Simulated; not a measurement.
Relaxed sheet of SnCl2 (a trial structure of the 1T type), cell area A = 15.491 Å²:

```
CELL_PARAMETERS angstrom
4.22937 0.00000 0.00000
-2.11468 3.66274 0.00000
0.00000 0.00000 32.00000
ATOMIC_POSITIONS crystal
Sn 0.00000 0.00000 0.50000
Cl 0.33333 0.66667 0.54745
Cl 0.66667 0.33333 0.45255
```

Method: DFT PBE+D3(BJ), scalar-relativistic, plane waves, PAW. Cutoff 420 eV; k points 9×9×1 on the computed 3-atom cell (Γ-centred); Gaussian smearing, width 0.02 eV; no spin polarisation. The sheet is isolated along c (Coulomb cut-off).

Under biaxial strain, atoms relaxed, stress positive in compression; ΔE is the free energy at this smearing, of which the stress is the derivative:

```
strain (%)  σxx (N/m)  σyy (N/m)  ΔE (meV/cell) thickness (Å)
        -2      0.446      0.446           8.69          3.145
        +2     -0.425     -0.425           8.23          2.930
```

Problem. Which in-plane elastic constants follow from the stresses?

Solution. With εxx = εyy = ε the tension along x is (C11 + C12)ε. The central difference gives C11 + C12 = (0.446 − (-0.425))/0.04 = 21.8 N/m and C22 + C12 = 21.8 N/m. The layer modulus for a change of area, (C11 + C22 + 2C12)/4, is 10.9 N/m.

Problem. Do the energies agree?

Solution. The second difference [ΔE(−ε) + ΔE(+ε)]/(A·ε²) = (8.69 + 8.23) meV/(15.491 Å² × 0.0004) × 16.02 N/m per eV/Å² = 43.7 N/m should equal C11 + C22 + 2C12 = 43.5 N/m; they differ by 0.4 %, so the two routes agree. The stress in compression and in tension differ in size because of the third-order constants.

Problem. The unstrained thickness between the outer atoms is 3.037 Å. How does it respond?

Solution. d ln t/dε = (2.930 − 3.145)/(3.037 × 0.04) = -1.77: the sheet thins as it is stretched, as its bonds turn towards the plane.

Problem. The gap on the k mesh is 2.535 eV at −2 %, 2.417 eV unstrained and 2.335 eV at +2 %. What is its slope?

Solution. On the stretched side -41 meV a percent, on the compressed side -59 meV a percent.

Wall times with 3 atoms in the input, where recorded: PBE+D3(BJ) cell relaxation, 22 s; PBE+D3(BJ) relaxation (5 runs), 35 to 53 s each. They ran on one thread (processor not recorded). Launch command: `dft run input.yaml --threads 1 --pin off --max-ram 3072MiB --backend cpu --events-out ev --progress --plain --runs-dir out`. Each time covers all that its run computed. The program was a development build.
